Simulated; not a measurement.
## Stability checks on a candidate for AlH3

The cell was found from a structure generator's guess, not taken from experiment.

All numbers below come from an electronic-structure code, DFT PBE, scalar-relativistic, plane waves, PAW. The final run on the 12-atom cell used 420 eV, a Γ-centred 6×6×8 mesh, 0.02 eV smearing and no spin polarisation.

```cif
data_structure
_symmetry_space_group_name_H-M 'P6/mmm'
_symmetry_Int_Tables_number 191
_cell_length_a 6.5808
_cell_length_b 6.5808
_cell_length_c 3.4298
_cell_angle_alpha 90.000
_cell_angle_beta 90.000
_cell_angle_gamma 120.000
_cell_volume 128.63
loop_
_atom_site_label
_atom_site_type_symbol
_atom_site_symmetry_multiplicity
_atom_site_Wyckoff_symbol
_atom_site_fract_x
_atom_site_fract_y
_atom_site_fract_z
_atom_site_occupancy
Al1 Al 3 f 0.50000 0.00000 0.00000 1
H1 H 3 g 0.50000 0.00000 0.50000 1
H2 H 6 l 0.58709 0.79355 0.00000 1
```

Energies over the elements count from the elements' standard structures at the same level (H₂ as a molecule), with no fitted energy shifts.

Question: These tests were run: energy against the elements; random kick, then relaxation without symmetry; phonons on a 1×1×2 q mesh. What do they show?

Answer:

```
                                         test                             result
                  energy against the elements                     −0.002 eV/atom
random kick, then relaxation without symmetry                            returns
                    phonons on a 1×1×2 q mesh  imaginary modes down to 209i cm⁻¹
```

It fails one test: phonons on a 1×1×2 q mesh. So it isn't even a local minimum. Undecided within the accuracy: energy against the elements.

With hydrogen, zero-point motion can shift formation energies by some tens of meV/atom. The kick test ran on a coarse mesh. The run for the phonons used a 6×6×8 k mesh.

Wall times, where recorded: PBE single point (12 atoms), 2.5 s; PBE cell relaxation (2 runs, 12 atoms), 11 to 13 s each; PBE phonon run, 5.3 min. They ran on one thread of Arm Neoverse V2. Launch command: `dft run input.yaml --threads 1 --pin off --max-ram 2048MiB --backend cpu --events-out ev --progress --plain --runs-dir out`. The times give a sense of scale, and aren't a controlled comparison. The hosts were shared with other jobs. The program was a development build.
